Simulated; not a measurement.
# Br, Br2 molecule: geometry optimisation

Method: DFT, LDA (PW92), plane waves (420 eV) with PAW, scalar-relativistic. (PAW data from PBE, frozen cores regenerated.)

k-point mesh 1×1×1, Fermi-Dirac smearing 0.01 eV, no spin polarisation. The box is fixed.

Starting structure:

```yaml
crystal:
  lattice:
    - [12.0, 0.0, 0.0]
    - [0.0, 12.3, 0.0]
    - [0.0, 0.0, 12.6]
  atoms:
    - { symbol: Br, position: [0.5, 0.5, 0.4087301587] }
    - { symbol: Br, position: [0.5, 0.5, 0.5912698413] }
hamiltonian:
  xc: lda
  pseudopotentials:
    kind: paw
    paw:
      Br: "pseudopotentials/Br.paw"
basis:
  ecutwfc: 420
  fft_grid_basis: typed
kpoints:
  mp_grid: { grid: [1, 1, 1], shift: [0, 0, 0] }
magnetization:
  spin_polarized: false
scf:
  occupations: { method: fermi_dirac, width: 0.01 }
relax:
  max_steps: 60
  f_tol: 0.01
output:
  write_density: true
  write_potential: true
  elf: true
  volumetric_format: npy
```

Problem. What is the relaxed bond length?

Solution. 2.273 Å (start 2.300 Å).

The run behind this (2 atoms in its input) took 4.1 s on 2 threads (processor not recorded). The program was a development build.
